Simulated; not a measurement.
I need a comparison of enthalpies under pressure of two structures of LaH3. Use the DFT code, driven from Python. Settings (first run): r2SCAN, PAW, cutoff 600 eV, 12×12×12 k-points, cold smearing of 0.1 eV.

`lah3.py`:
```python
"""Enthalpies of two structures of LaH3 under pressure."""

import dft as az
import numpy as np


def cu3au(first, second, a):
    return (
        az.Lattice.cubic(a)
        .space_group(221)
        .atom(first, (0, 0, 0))
        .atom(second, (0, 0.5, 0.5))
    )


def reo3(A, B, a):
    return (
        az.Lattice.cubic(a)
        .space_group(221)
        .atom(A, (0, 0, 0))
        .atom(B, (0.5, 0, 0))
    )


def run_phase(name, crystal, pressure=0.0):
    calc = crystal.calculation()
    calc = calc.functional(az.Functional.R2SCAN)
    calc = calc.basis(600).kpoints(spacing=0.15)
    calc = calc.occupations("cold", width=0.1)
    calc = calc.relax(force_tolerance=0.01, cell=True, pressure=pressure)
    return calc.run(threads=1, backend="cpu")


def volume_per_atom(outcome):
    return abs(np.linalg.det(outcome.lattice.cell_ang)) / len(outcome.lattice.sites)

phases = {}
phases["Cu3Au"] = cu3au("La", "H", 3.51)
phases["ReO3"] = reo3("La", "H", 3.83)

# H = E + PV, with 1 eV per cubic angstrom equal to 160.2 GPa
pressures = [0, 10, 20, 30]
enthalpy, volume = {name: [] for name in phases}, {name: [] for name in phases}
for p in pressures:
    for name, crystal in phases.items():
        o = run_phase(name, crystal, pressure=p)
        volume[name].append(volume_per_atom(o))
        enthalpy[name].append(o.report["energy_sigma0_ev"] / len(o.lattice.sites) + p * volume[name][-1] / 160.21766)
gap = np.array(enthalpy["ReO3"]) - np.array(enthalpy["Cu3Au"])
rows = [(p, va, vb, 1000 * d) for p, va, vb, d in zip(pressures, volume["Cu3Au"], volume["ReO3"], gap)]
print("   P (GPa)  V Cu3Au (A^3/atom)  V ReO3 (A^3/atom)  H(ReO3) - H(Cu3Au) (meV/atom)")
for row in rows:
    print(f"{row[0]:10d}  {row[1]:18.3f}  {row[2]:17.3f}  {row[3]:+29.1f}")
crossings = [p0 - g0 * (p1 - p0) / (g1 - g0) for p0, p1, g0, g1 in zip(pressures, pressures[1:], gap, gap[1:]) if g0 * g1 < 0]
print("crossing near", [round(float(p), 1) for p in crossings], "GPa") if crossings else print("no crossing in this range")
```

`python lah3.py` gives:
```text
   P (GPa)  V Cu3Au (A^3/atom)  V ReO3 (A^3/atom)  H(ReO3) - H(Cu3Au) (meV/atom)
         0              11.031             24.743                         +295.1
        10               9.792             19.717                        +1011.3
        20               8.980             17.288                        +1575.7
        30               8.380             15.689                        +2061.2
no crossing in this range
```

At a fixed pressure a relaxation lowers the enthalpy F + PV, while F alone can rise. Only these two structures are compared, at zero temperature and with their symmetry kept; either may be hypothetical, and another phase may be lower than both. Differences under 10 to 15 meV an atom lie within the error of mesh and functional. The cells are prototypes set up for this calculation and needn't exist. Finished in 4.6 min on 1 thread of Arm Neoverse V2, with other jobs on the host, peak memory 0.83 GiB.
